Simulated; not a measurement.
**Run, BaAg2Se2**

Input file of the program:

```yaml
crystal:
  lattice:
    - [4.484693, 0.0, 0.0]
    - [-2.242346, 3.883861, 0.0]
    - [0.0, 0.0, 7.355878]
  atoms:
    - { symbol: Ba, position: [0.0, 0.0, 0.0] }
    - { symbol: Ag, position: [0.3333, 0.6667, 0.6225] }
    - { symbol: Ag, position: [0.6667, 0.3333, 0.3775] }
    - { symbol: Se, position: [0.3333, 0.6667, 0.2529] }
    - { symbol: Se, position: [0.6667, 0.3333, 0.7471] }
  symmetry: { tolerance: 0.0003 }
kpoints:
  mp_grid: { grid: [7, 7, 4], shift: [0, 0, 0] }
  band_path:
    path:
      - [0.0, 0.0, 0.0]
      - [0.5, 2.4e-07, 0.0]
      - [0.33333333, 0.33333358, 0.0]
      - [0.0, 0.0, 0.0]
      - [0.0, 0.0, 0.5]
      - [0.5, 2.4e-07, 0.5]
      - [0.33333333, 0.33333358, 0.5]
      - [0.0, 0.0, 0.5]
      - [0.5, 2.4e-07, 0.5]
      - [0.5, 2.4e-07, 0.0]
      - [0.33333333, 0.33333358, 0.5]
    npoints: 6
magnetization:
  spin_polarized: false
scf:
  occupations: { method: fermi_dirac }
  lower_state_search: "off"
  max_iter: 200
hamiltonian:
  pseudopotentials: { kind: paw }
  xc: pbesol
basis:
  ecutwfc: 420
  fft_grid_basis: typed
output:
  forces: true
  stress: true
  eigenvalues: true
  bader: true
  populations: true
  elf: true
  write_potential: true
  volumetric_format: npy
  dos:
    e_range: [-12, 8]
    de: 0.05
    projected: { site_lists: { Ag: [Ag], Ba: [Ba], Se: [Se] } }
checkpoint:
  read: saved_state
```

The run starts from an earlier solution of this cell. 

Parts of the output:

```
SCF iter   1: F=—  Δρ=5.53e-4  dr2=1.40e-3
SCF iter   2: F=—  Δρ=2.38e-4  dr2=1.92e-4
SCF iter   3: F=—  Δρ=8.93e-5  dr2=1.92e-5
SCF iter   4: F=—  Δρ=3.54e-5  dr2=2.37e-6
SCF iter   5: F=—  Δρ=8.95e-6  dr2=1.82e-7
SCF iter   6: F=-31759.8671 eV  Δρ=3.30e-6  dr2=2.16e-8
Free energy (F): -31759.8671 eV
Harris-Foulkes:  -31759.8671 eV  (|F-HF|=3.84e-8)
Internal energy: -31759.8657 eV  (E = F + TS)
E sigma→0 (E₀):  -31759.8664 eV
Entropy (-TS):   -0.0013 eV (-0.266 meV/atom)
Fermi energy:    10.3328 eV
--- Per-component energies (eV) ---
  E_band       = -1434.5151
  E_kinetic    = 1463.3135
  E_local      = -12208.1583  (includes V_loc(G=0)·N_el)
  E_nonlocal   = -957.8124
  E_hartree    = 5748.7631
  E_xc         = -740.5259
  E_vxc        = -800.0806  (∫ρ·V_xc dr)
  E_paw        = -16549.0387  (= ΣΔE_a)
  E_vpaw       = -429.3072  (= ΣTr[D̂ρ^β])
  E_aug_tail   = -0.0006  (compensation charges beyond the density's cutoff)
  E_ewald      = -8519.2203
  E_core_change = 2.8138  (= ΣΔE_core)
  E_smearing   = -0.0013  (= −TS)
--- Forces (eV/Å), atoms counted from 1 ---
  atom   1  Ba     0.0000     0.0000     0.0000
  atom   2  Ag     0.0000     0.0000     0.0275
  atom   3  Ag     0.0000     0.0000    -0.0275
  atom   4  Se     0.0000     0.0000     0.2300
  atom   5  Se     0.0000     0.0000    -0.2300
--- Stress (GPa, compression-positive) ---
       -0.6542       0.0000       0.0000
        0.0000      -0.6542       0.0000
        0.0000       0.0000      -0.6843
  P = ⅓ Tr σ = -0.6642 GPa (-6.642 kbar)
--- Bader charges: 5 sites ---
  site symbol  charge [e]  shift [e]
     0     Ba      1.3148     0.0000
     1     Ag      0.1923     0.0006
     2     Ag      0.1923     0.0006
     3     Se     -0.8497     0.0006
     4     Se     -0.8497     0.0006
```

Origin: a known structure type with other elements, at an estimated volume, so it need not be a known compound.

The run behind this (5 atoms in its input) took 58 s of wall time on one thread (processor not recorded). The program was a development build.
